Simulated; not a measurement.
Method: DFT PBE, scalar-relativistic, plane waves, PAW. Settings: cutoff 420 eV, Γ-centred meshes spaced at most about 0.3 Å⁻¹, and about 0.25 Å⁻¹ or finer for metals (2π included), Gaussian smearing. No spin polarisation.

All energies are static (0 K, no zero-point motion).

Question: Which of these relaxed structures of As2Se is the lowest in energy?
A. Space group Pmmn (No. 59), orthorhombic, a = 3.755 Å, b = 9.821 Å, c = 4.921 Å. As has 1 Se at 2.43 Å and 2 As at 2.54 Å; Se has 2 As at 2.43 Å.
B. Space group P-3m1 (No. 164), trigonal, a = 3.786 Å, c = 17.473 Å. As on its first site is surrounded by 3 As at 2.55 Å; As on its second site has 3 As at 2.55 Å; As on its third site has 3 Se at 2.63 Å and 3 Se at 2.81 Å; Se on a site of symmetry 3m is surrounded by 3 As at 2.63 Å; 1 more site not described.
C. Space group R-3m (No. 166), trigonal, a = 3.745 Å, c = 16.048 Å. As is surrounded by 3 As at 2.70 Å, 3 Se at 2.86 Å and 1 Se at 3.48 Å; Se is surrounded by 6 As at 2.86 Å, 2 As at 3.48 Å and 6 Se at 3.75 Å.

Answer: B. The next of these, A, lies 37 meV/atom higher. Forms: B P-3m1; A Pmmn; C anti-cadmium chloride type, R-3m. Counting Se atoms around As (those within 1.25 times the shortest such distance or 1.15 times the sum of covalent radii, 1.27 where that leaves under three; a plus sign parts nearer from farther groups; the shortest distance is added where it exceeds 1.18 times the sum of covalent radii; a slash parts the counts of unlike sites): B has As 3 from 3.7 Å/3 from 4.9 Å/6; A has As 1; C has As 3+1 from 2.9 Å. B holds As–As nets (shortest 2.55 Å); A holds As–As chains (shortest 2.54 Å) (bonds between like non-metal atoms; other contacts aren't counted). All come from invented guesses.

No dispersion correction is applied, so the spacing and binding between layers, chains or molecules are poorly described (P-3m1, Pmmn), and this can change margins and order among such cells. Cells relaxed within their symmetry can be saddle points. Some types were kept out of the candidates beforehand, so the set may lack a known form.
